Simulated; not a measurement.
**Structure optimisation: phosphorus, diamond**

The calculation used DFT, revPBE, plane waves (420 eV) with PAW, scalar-relativistic. (PAW data from PBE, frozen cores regenerated.)

k-point mesh 10×10×10, Fermi-Dirac smearing 0.1 eV, no spin polarisation. Cell and atoms relax.

Starting structure:

```
CELL_PARAMETERS angstrom
0.00000 2.73910 2.73910
2.73910 0.00000 2.73910
2.73910 2.73910 0.00000
ATOMIC_POSITIONS crystal
P 0.12500 0.12500 0.12500
P 0.87500 0.87500 0.87500
```

Q: What cell does the relaxation end in?

A: Fd-3m with a = 5.523 Å; 21.06 Å³ per atom against 20.55 at the start (2.5 %).

Q: How much energy does the relaxation gain?

A: 1.7 meV per atom.

Path of the relaxation (the plane waves are chosen anew near the end, which can shift the energy a little):

```csv
step,E − E(final) (meV/atom),V (Å³/atom),P (GPa),max force (eV/Å)
0,1.70,20.551,1.05,0.000
1,0.71,20.740,0.66,0.000
2,0.06,21.064,0.02,0.000
3,0.00,21.064,0.03,0.000
```

The revPBE relaxation behind this (2 atoms in its input) took 2.1 s on 2 threads (processor not recorded). The program was a development build.
